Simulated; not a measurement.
**ScAlN2: short molecular dynamics of a 16-atom cell**

How do the atoms of ScAlN2 (ordering on wurtzite) move when started on their sites? Runs: PBE, 20 steps of 1.5 fs under a Nosé-Hoover thermostat at 200 K; r2SCAN, 20 steps of 2 fs under a Langevin thermostat at 300 K. The cell is a 2×2×1 supercell of the structure relaxed with r2SCAN.

All numbers below are computed with an electronic-structure code (DFT, plane waves, PAW, no spin polarisation).

## 1. The system as given

The cell holds 16 atoms (Al4N8Sc4): a = 6.645 Å, b = 6.645 Å, c = 5.167 Å, α = 90.00°, β = 90.00°, γ = 120.00°.

Structure file:

```xyz
16
Lattice="6.6446 0.0000 0.0000 -3.3223 5.7544 0.0000 0.0000 0.0000 5.1666" Properties=species:S:1:pos:R:3 pbc="T T T"
Al    0.0000    1.9181   -0.0052
Sc    1.6611    0.9591    2.5094
N     0.0000    1.9181    1.8706
N     1.6611    0.9591    4.6667
Al   -1.6611    4.7953   -0.0052
Sc    0.0000    3.8363    2.5094
N    -1.6611    4.7953    1.8706
N     0.0000    3.8363    4.6667
Al    3.3223    1.9181   -0.0052
Sc    4.9834    0.9591    2.5094
N     3.3223    1.9181    1.8706
N     4.9834    0.9591    4.6667
Al    1.6611    4.7953   -0.0052
Sc    3.3223    3.8363    2.5094
N     1.6611    4.7953    1.8706
N     3.3223    3.8363    4.6667
```

## 2. Run 1: PBE

input.yaml

```yaml
crystal:
  lattice:
    - [6.6445952148, 0.0, 0.0]
    - [-3.3222976074, 5.7543882539, 0.0]
    - [0.0, 0.0, 5.1666431235]
  atoms:
    - { symbol: Al, position: [0.1666666667, 0.3333333333, -0.0010057897] }
    - { symbol: Sc, position: [0.3333333333, 0.1666666667, 0.4856997081] }
    - { symbol: "N", position: [0.1666666667, 0.3333333333, 0.3620601101] }
    - { symbol: "N", position: [0.3333333333, 0.1666666667, 0.9032459716] }
    - { symbol: Al, position: [0.1666666667, 0.8333333333, -0.0010057897] }
    - { symbol: Sc, position: [0.3333333333, 0.6666666667, 0.4856997081] }
    - { symbol: "N", position: [0.1666666667, 0.8333333333, 0.3620601101] }
    - { symbol: "N", position: [0.3333333333, 0.6666666667, 0.9032459716] }
    - { symbol: Al, position: [0.6666666667, 0.3333333333, -0.0010057897] }
    - { symbol: Sc, position: [0.8333333333, 0.1666666667, 0.4856997081] }
    - { symbol: "N", position: [0.6666666667, 0.3333333333, 0.3620601101] }
    - { symbol: "N", position: [0.8333333333, 0.1666666667, 0.9032459716] }
    - { symbol: Al, position: [0.6666666667, 0.8333333333, -0.0010057897] }
    - { symbol: Sc, position: [0.8333333333, 0.6666666667, 0.4856997081] }
    - { symbol: "N", position: [0.6666666667, 0.8333333333, 0.3620601101] }
    - { symbol: "N", position: [0.8333333333, 0.6666666667, 0.9032459716] }
kpoints:
  mp_grid: { grid: [3, 3, 4] }
hamiltonian:
  xc: pbe
scf:
  occupations: { method: fermi_dirac, width: 0.02 }
md:
  ensemble: nvt_nose_hoover
  temperature: 200
  timestep: 1.5
  n_steps: 20
  initial_velocities: maxwell_boltzmann
  seed: 996
```

Started as:

```
$ dft run input.yaml --threads 4 --pin off --max-ram 3686MiB --backend cpu --events-out ev --progress --plain --runs-dir out
```

Log, shortened:

```text
Warning: md: disabling space-group detection — thermal motion breaks the input geometry's symmetry, so no spatial operation reduces the k-mesh or symmetrises the density; time reversal is kept, so that k and −k are solved as one point where they differ and the mesh holds both, and exact [...]
Warning: RAYON_NUM_THREADS=4 ignored (pool sized by the plan → 4); use --threads N
[...]
Pseudopotentials: kind: paw
Pseudopotential: Al, paw, valence charge 3, recommended cutoff 420 eV (normal), Al.paw
Pseudopotential: Sc, paw, valence charge 11, recommended cutoff 420 eV (normal), Sc.paw
Pseudopotential: N, paw, valence charge 5, recommended cutoff 420 eV (normal), N.paw
Functional definition: PBE
[...]
Crystal: 16 atoms, lattice volume = 197.550 Å³
Basis set: ecut = 420 eV, 3869 PW (Γ), exchange–correlation on 90×90×72 points (8 copies of the dense FFT grid, shifted against one another)
Bands: 64, of which v1, the nominal top of the filled ones, is band 48 counted from 1 (47 counted from 0)
Symmetry: 1 space group operations
k-points: 19 of 36 (time reversal used)
[...]
SCF iter   1: F=—  HF=-13787.942473 eV  |F-HF|=—  |Δ(HF+E_count)|=         —  Δρ=3.37e-3  dr2=3.50e-2  ethr=1.77e-3  ⟨swp⟩=6.3  Hψ=5048  notcnv=0  defer=35
[...]
md step     0: t =     0.00 fs  T =   200.0 K  F+E_penalty+E_count = -13787.93336061 eV  E_kin = 0.387780 eV  conserved = -13787.54558062 eV  (8 SCF iters)
[...]
md step     5: t =     7.50 fs  T =   115.6 K  F+E_penalty+E_count = -13787.76850172 eV  E_kin = 0.224047 eV  conserved = -13787.54458397 eV  (4 SCF iters)
[...]
md step     6: t =     9.00 fs  T =    90.2 K  F+E_penalty+E_count = -13787.71892070 eV  E_kin = 0.174850 eV  conserved = -13787.54428978 eV  (3 SCF iters)
```

## 3. More of the same log: nvt_nose_hoover at 200 K

The log, continued, shortened:

```text
SCF iter   1: F=—  HF=-13787.674325 eV  |F-HF|=—  |Δ(HF+E_count)|=         —  Δρ=2.07e-5  dr2=7.33e-7  ethr=8.98e-9  ⟨swp⟩=2.3  Hψ=1874  notcnv=0  defer=40
[...]
md step     7: t =    10.50 fs  T =    67.4 K  F+E_penalty+E_count = -13787.67432476 eV  E_kin = 0.130612 eV  conserved = -13787.54403891 eV  (3 SCF iters)
[...]
md step    10: t =    15.00 fs  T =    31.6 K  F+E_penalty+E_count = -13787.60435079 eV  E_kin = 0.061241 eV  conserved = -13787.54377253 eV  (7 SCF iters)
[...]
md step    13: t =    19.50 fs  T =    52.7 K  F+E_penalty+E_count = -13787.64513558 eV  E_kin = 0.102135 eV  conserved = -13787.54422839 eV  (3 SCF iters)
[...]
md step    16: t =    24.00 fs  T =   100.9 K  F+E_penalty+E_count = -13787.73773767 eV  E_kin = 0.195676 eV  conserved = -13787.54485516 eV  (3 SCF iters)
[...]
md step    20: t =    30.00 fs  T =   134.9 K  F+E_penalty+E_count = -13787.79975849 eV  E_kin = 0.261547 eV  conserved = -13787.54509374 eV  (8 SCF iters)
SCF converged after 8 iterations
Free energy (F): -13787.799758 eV
[...]
E sigma→0 (E₀):  -13787.799758 eV
Fermi energy:    9.444423 eV
[...]
--- Forces (eV/Å), atoms counted from 1 ---
  atom   1  Al     0.19035218    -0.48382474     0.43852932
  atom   2  Sc     0.12524681     0.38476427     0.34074088
  atom   3  N      0.12664615     0.04048108    -0.40979668
  atom   4  N      0.16897250     0.01598120     0.01503461
  atom   5  Al    -0.07713945     0.54496039    -0.07426679
  atom   6  Sc    -0.33898963     0.03140666    -0.50249716
  atom   7  N      0.14453530    -0.21367307     0.27384500
  atom   8  N      0.17356068    -0.24389095     0.10387344
[...]
--- MD trajectory: 20 steps, t = 0.0 → 30.0 fs ---
  final state: T = 134.9 K   F+E_penalty+E_count = -13787.79975849 eV   E_kin = 0.261547 eV
  conserved energy: peak-to-peak 1.812e-3 eV (1.133e-4 eV/atom) over 30.0 fs
```

Wall time 2.1 min (4 threads of Arm Neoverse N1, shared host); peak memory 0.79 GiB.

## 4. The trajectory

The trajectory, every 2 steps (energies from step 0); msd is the mean square displacement from the start, the centre of mass held:

```csv
time (fs),T (K),potential energy change (meV/atom),conserved energy change (meV/atom),msd Al (Å²),msd N (Å²),msd Sc (Å²)
0.0,200,0.0,0.00,0.000,0.000,0.000
3.0,183,2.1,0.01,0.000,0.000,0.000
6.0,141,7.2,0.04,0.001,0.001,0.000
9.0,90,13.4,0.08,0.001,0.002,0.001
12.0,49,18.4,0.11,0.002,0.003,0.001
15.0,32,20.6,0.11,0.002,0.004,0.001
18.0,40,19.5,0.10,0.003,0.003,0.001
21.0,68,16.2,0.07,0.003,0.003,0.002
24.0,101,12.2,0.05,0.003,0.002,0.002
27.0,126,9.3,0.03,0.003,0.001,0.002
30.0,135,8.4,0.03,0.003,0.001,0.002
```

time (fs), T (K) and a bar:
```
      0.0        200 ##############################
      1.5        195 #############################
      3.0        183 ###########################
      4.5        164 ########################
      6.0        141 ####################
      7.5        116 ###############
      9.0         90 ##########
     10.5         67 ######
     12.0         49 ###
     13.5         37 #
     15.0         32 
     16.5         33 
     18.0         40 ##
     19.5         53 ####
     21.0         68 ######
     22.5         85 #########
     24.0        101 ############
     25.5        115 ###############
     27.0        126 #################
     28.5        133 ##################
     30.0        135 ##################
```

## 5. Positions and forces

Extended XYZ, with forces in eV/Å:

```xyz
16
Lattice="6.645 0.000 0.000 -3.322 5.754 0.000 0.000 0.000 5.167" Properties=species:S:1:pos:R:3:forces:R:3 pbc="T T T" time_fs=4.5 T=164 dE=0.0696
Al   -0.005    1.927    0.003    0.086    0.003   -0.529
Sc    1.654    0.950    2.502    0.380    0.284    0.107
N     0.015    1.927    1.847   -0.239   -0.103    0.573
N     1.675    0.980    4.665   -0.291   -0.370   -0.011
Al   -1.663    4.783    0.001   -0.098    0.155   -0.281
Sc   -0.010    3.841    2.516    0.591   -0.148    0.043
N    -1.641    4.779    1.880   -0.348    0.288   -0.131
N    -0.007    3.855    4.662   -0.003   -0.182    0.011
Al    3.330    1.902   -0.001   -0.142    0.281   -0.117
Sc    4.991    0.949    2.506    0.000    0.362    0.064
N     3.337    1.931    1.887   -0.196   -0.300   -0.041
N     4.965    0.962    4.657    0.345   -0.065    0.037
Al    1.644    4.807    0.005    0.231   -0.188   -0.509
Sc    3.326    3.845    2.515   -0.077   -0.212   -0.011
N     1.673    4.804    1.854   -0.246   -0.169    0.398
N     3.321    3.812    4.637    0.007    0.365    0.398
16
Lattice="6.645 0.000 0.000 -3.322 5.754 0.000 0.000 0.000 5.167" Properties=species:S:1:pos:R:3:forces:R:3 pbc="T T T" time_fs=10.5 T=67 dE=0.2590
Al   -0.010    1.938    0.007    0.188   -0.030   -0.858
Sc    1.647    0.940    2.494    0.736    0.574    0.196
N     0.030    1.937    1.828   -0.440   -0.182    0.921
N     1.686    0.999    4.662   -0.566   -0.684    0.023
Al   -1.666    4.769    0.006   -0.211    0.318   -0.392
Sc   -0.018    3.845    2.525    1.142   -0.323    0.020
N    -1.623    4.764    1.888   -0.708    0.554   -0.412
N    -0.016    3.876    4.656    0.024   -0.379    0.103
Al    3.339    1.883    0.004   -0.323    0.600   -0.076
Sc    5.001    0.939    2.501   -0.046    0.737    0.100
N     3.352    1.942    1.907   -0.359   -0.552   -0.287
N     4.947    0.964    4.645    0.682   -0.140    0.151
Al    1.623    4.821    0.013    0.440   -0.359   -0.823
Sc    3.330    3.856    2.523   -0.164   -0.463   -0.150
N     1.683    4.813    1.841   -0.433   -0.339    0.588
N     3.319    3.788    4.606    0.038    0.667    0.896
16
Lattice="6.645 0.000 0.000 -3.322 5.754 0.000 0.000 0.000 5.167" Properties=species:S:1:pos:R:3:forces:R:3 pbc="T T T" time_fs=15.0 T=32 dE=0.3290
Al   -0.012    1.946    0.003    0.246   -0.099   -0.781
Sc    1.645    0.936    2.489    0.844    0.691    0.259
N     0.034    1.941    1.828   -0.480   -0.177    0.826
N     1.685    1.003    4.660   -0.603   -0.736    0.046
Al   -1.670    4.761    0.007   -0.277    0.423   -0.402
Sc   -0.019    3.847    2.531    1.207   -0.344   -0.063
N    -1.620    4.761    1.889   -0.745    0.554   -0.469
N    -0.023    3.886    4.653    0.065   -0.471    0.159
Al    3.343    1.874    0.007   -0.424    0.720   -0.067
Sc    5.009    0.935    2.499   -0.117    0.868    0.130
N     3.358    1.941    1.918   -0.387   -0.557   -0.423
N     4.945    0.963    4.638    0.748   -0.135    0.232
Al    1.611    4.828    0.012    0.560   -0.434   -0.793
Sc    3.332    3.861    2.528   -0.213   -0.627   -0.252
N     1.683    4.814    1.841   -0.457   -0.398    0.525
N     3.318    3.780    4.597    0.035    0.721    1.073
16
Lattice="6.645 0.000 0.000 -3.322 5.754 0.000 0.000 0.000 5.167" Properties=species:S:1:pos:R:3:forces:R:3 pbc="T T T" time_fs=19.5 T=53 dE=0.2882
Al   -0.012    1.954   -0.006    0.275   -0.207   -0.458
Sc    1.647    0.934    2.484    0.797    0.711    0.308
N     0.032    1.943    1.840   -0.415   -0.124    0.475
N     1.677    0.997    4.659   -0.478   -0.633    0.065
Al   -1.676    4.756    0.005   -0.304    0.513   -0.357
Sc   -0.015    3.848    2.538    0.941   -0.253   -0.210
N    -1.627    4.766    1.883   -0.556    0.375   -0.357
N    -0.028    3.889    4.652    0.113   -0.498    0.186
Al    3.344    1.870    0.010   -0.469    0.710   -0.093
Sc    5.016    0.934    2.496   -0.216    0.835    0.150
N     3.359    1.933    1.923   -0.332   -0.402   -0.481
N     4.953    0.961    4.635    0.624   -0.063    0.296
Al    1.603    4.832    0.006    0.658   -0.474   -0.548
Sc    3.334    3.864    2.532   -0.248   -0.755   -0.312
N     1.678    4.809    1.848   -0.378   -0.369    0.324
N     3.317    3.782    4.603   -0.012    0.633    1.011
16
Lattice="6.645 0.000 0.000 -3.322 5.754 0.000 0.000 0.000 5.167" Properties=species:S:1:pos:R:3:forces:R:3 pbc="T T T" time_fs=25.5 T=115 dE=0.1689
Al   -0.010    1.962   -0.023    0.253   -0.377    0.093
Sc    1.655    0.936    2.481    0.490    0.583    0.342
N     0.021    1.943    1.865   -0.155   -0.020   -0.091
N     1.655    0.975    4.659   -0.133   -0.309    0.059
Al   -1.688    4.755   -0.002   -0.232    0.576   -0.223
Sc   -0.003    3.847    2.545    0.248   -0.067   -0.415
N    -1.647    4.780    1.868   -0.138    0.012   -0.017
N    -0.033    3.883    4.654    0.161   -0.407    0.163
Al    3.341    1.873    0.012   -0.422    0.538   -0.163
Sc    5.023    0.939    2.494   -0.377    0.547    0.162
N     3.352    1.914    1.919   -0.145   -0.032   -0.428
N     4.976    0.957    4.636    0.231    0.082    0.313
Al    1.600    4.832   -0.009    0.723   -0.473   -0.065
Sc    3.334    3.863    2.536   -0.265   -0.816   -0.320
N     1.663    4.796    1.863   -0.098   -0.172    0.005
N     3.316    3.798    4.632   -0.143    0.333    0.586
16
Lattice="6.645 0.000 0.000 -3.322 5.754 0.000 0.000 0.000 5.167" Properties=species:S:1:pos:R:3:forces:R:3 pbc="T T T" time_fs=30.0 T=135 dE=0.1336
Al   -0.006    1.964   -0.035    0.190   -0.484    0.439
Sc    1.664    0.941    2.479    0.125    0.385    0.341
N     0.009    1.943    1.883    0.127    0.040   -0.410
N     1.637    0.954    4.660    0.169    0.016    0.015
Al   -1.698    4.760   -0.009   -0.077    0.545   -0.074
Sc    0.008    3.846    2.548   -0.339    0.031   -0.502
N    -1.666    4.791    1.856    0.145   -0.214    0.274
N    -0.035    3.872    4.659    0.174   -0.244    0.104
Al    3.334    1.879    0.012   -0.316    0.355   -0.213
Sc    5.027    0.945    2.494   -0.491    0.220    0.165
N     3.345    1.899    1.910    0.044    0.263   -0.307
N     4.998    0.955    4.643   -0.133    0.163    0.250
Al    1.604    4.828   -0.020    0.681   -0.418    0.281
Sc    3.333    3.858    2.537   -0.253   -0.746   -0.304
N     1.649    4.782    1.875    0.212    0.068   -0.179
N     3.313    3.816    4.663   -0.258    0.019    0.122
```

## 6. Run 2: r2SCAN

Changes to input.yaml since step 2:

```diff
@@ -25,11 +25,11 @@
 hamiltonian:
-  xc: pbe
+  xc: r2scan
 scf:
-  occupations: { method: fermi_dirac, width: 0.02 }
+  occupations: { method: fermi_dirac, width: 0.026 }
 md:
-  ensemble: nvt_nose_hoover
-  temperature: 200
-  timestep: 1.5
+  ensemble: nvt_langevin
+  temperature: 300
+  timestep: 2.0
   n_steps: 20
   initial_velocities: maxwell_boltzmann
-  seed: 996
+  seed: 103
```

Started as:

```
$ dft run input.yaml --threads 4 --pin off --max-ram 3686MiB --backend cpu --events-out ev --progress --plain --runs-dir out
```

Log, shortened:

```text
Warning: md: disabling space-group detection — thermal motion breaks the input geometry's symmetry, so no spatial operation reduces the k-mesh or symmetrises the density; time reversal is kept, so that k and −k are solved as one point where they differ and the mesh holds both, and exact [...]
Warning: RAYON_NUM_THREADS=4 ignored (pool sized by the plan → 4); use --threads N
[...]
[... 1 set-up line as earlier in the session ...]
Pseudopotential: Al, paw, valence charge 3, recommended cutoff 500 eV (meta_gga), Al.paw
Pseudopotential: Sc, paw, valence charge 11, recommended cutoff 500 eV (meta_gga), Sc.paw
Pseudopotential: N, paw, valence charge 5, recommended cutoff 500 eV (meta_gga), N.paw
Functional definition: r2SCAN
[...]
Crystal: 16 atoms, lattice volume = 197.550 Å³
Basis set: ecut = 500 eV, 5011 PW (Γ), exchange–correlation on 200×200×160 points (64 copies of the dense FFT grid, shifted against one another)
Bands: 64, of which v1, the nominal top of the filled ones, is band 48 counted from 1 (47 counted from 0)
[... 1 set-up line as earlier in the session ...]
[...]
md step    19: t =    38.00 fs  T =   203.6 K  F+E_penalty+E_count = -13828.50318564 eV  E_kin = 0.421151 eV  (6 SCF iters)
[...]
md step    20: t =    40.00 fs  T =   183.5 K  F+E_penalty+E_count = -13828.49779288 eV  E_kin = 0.379583 eV  (8 SCF iters)
[...]
SCF iter   2: F=-13828.497793 eV  HF=-13828.497793 eV  |F-HF|=1.15e-10  |Δ(HF+E_count)|=  1.64e-10  Δρ=5.78e-7  dr2=9.98e-10  dr2_τ=3.19e-11  ethr=2.65e-12  ⟨swp⟩=3.0  Hψ=2796  notcnv=0
[...]
SCF converged after 2 iterations
Free energy (F): -13828.497793 eV
[...]
E sigma→0 (E₀):  -13828.497793 eV
Fermi energy:    9.503045 eV
[...]
--- Forces (eV/Å), atoms counted from 1 ---
  atom   1  Al     0.27424163    -0.32403837     0.57638570
  atom   2  Sc     0.65088293     0.80049638    -0.18234583
  atom   3  N      0.17518235    -0.77830050    -0.74456741
  atom   4  N     -1.34396292    -0.59490478    -0.31674553
  atom   5  Al    -0.50577140    -0.08857337    -0.41007401
  atom   6  Sc    -1.18731216     1.12535891    -0.05531384
  atom   7  N      0.80385162    -0.60179440     1.09841829
  atom   8  N      0.07820409    -0.46244853     0.00428787
[...]
--- MD trajectory: 20 steps, t = 0.0 → 40.0 fs ---
  final state: T = 183.5 K   F+E_penalty+E_count = -13828.49779288 eV   E_kin = 0.379583 eV
```

Wall time 6.6 min (4 threads of Arm Neoverse N1, shared host); peak memory 1.2 GiB.

## 7. Frames and traces

The trajectory, every 2 steps (energies from step 0); msd is the mean square displacement from the start, the centre of mass held:

```
time (fs)  T (K)  potential energy change (meV/atom)  msd Sc (Å²)  msd N (Å²)  msd Al (Å²)
      0.0    281                                 0.0        0.000       0.000        0.000
      4.0    225                                 4.2        0.000       0.001        0.000
      8.0    179                                13.7        0.001       0.002        0.002
     12.0    137                                22.6        0.002       0.003        0.003
     16.0    161                                27.3        0.003       0.004        0.005
     20.0    173                                27.4        0.005       0.004        0.006
     24.0    223                                25.5        0.007       0.004        0.006
     28.0    247                                25.9        0.008       0.005        0.006
     32.0    233                                29.2        0.009       0.007        0.006
     36.0    193                                31.8        0.010       0.009        0.006
     40.0    184                                33.1        0.010       0.010        0.006
```

time (fs), T (K) and a bar:
```
      0.0        281 ##############################
      2.0        258 #########################
      4.0        225 ##################
      6.0        204 ##############
      8.0        179 #########
     10.0        159 ####
     12.0        137 
     14.0        144 #
     16.0        161 #####
     18.0        166 ######
     20.0        173 #######
     22.0        187 ##########
     24.0        223 ##################
     26.0        244 ######################
     28.0        247 #######################
     30.0        234 ####################
     32.0        233 ####################
     34.0        213 ################
     36.0        193 ############
     38.0        204 ##############
     40.0        184 ##########
```

[end of part 1 of 2]
